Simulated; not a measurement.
# CaZn$_{3}$: reading a single point

```xyz
4
Lattice="4.1291 0.0000 0.0000 0.0000 4.1291 0.0000 0.0000 0.0000 4.1291" Properties=species:S:1:pos:R:3 pbc="T T T"
Ca    0.0000    0.0000    0.0000
Zn    0.0000    2.0645    2.0645
Zn    2.0645    0.0000    2.0645
Zn    2.0645    2.0645    0.0000
```

Single point with PBE, no spin polarisation. Cutoff 420 eV, PAW datasets, 8×8×8 Γ-centred k mesh, fermi-dirac filling (width 0.1 eV).

**Question.** Is there a gap?

**Answer.** It is a metal, with about 2 states/eV a cell as the mean within 0.25 eV of the Fermi level.

**Question.** How is the charge shared?

**Answer.** Bader charges in e: Ca +1.18, Zn -0.39. In the mean Ca gives up most and Zn takes most.

**Question.** What does the stress say?

**Answer.** The pressure is 8.3 GPa (compression positive), so with the atoms held at these fractions the cell would first expand.

**Question.** What do density and ELF say about some of the short contacts?

**Answer.** Ca–Zn at 2.92 Å: least valence density 0.13 e/Å³ and ELF 0.10 there. Zn–Zn at 2.92 Å: least valence density 0.17 e/Å³ and ELF 0.34 there. These are pseudo-fields; inside the PAW spheres they differ from the all-electron ones.

Origin: a known structure type with other elements, at an estimated volume, so it need not be a known compound.

The run behind this (4 atoms in its input) needed 22 s of wall time on one thread (processor not recorded). The program was a development build.
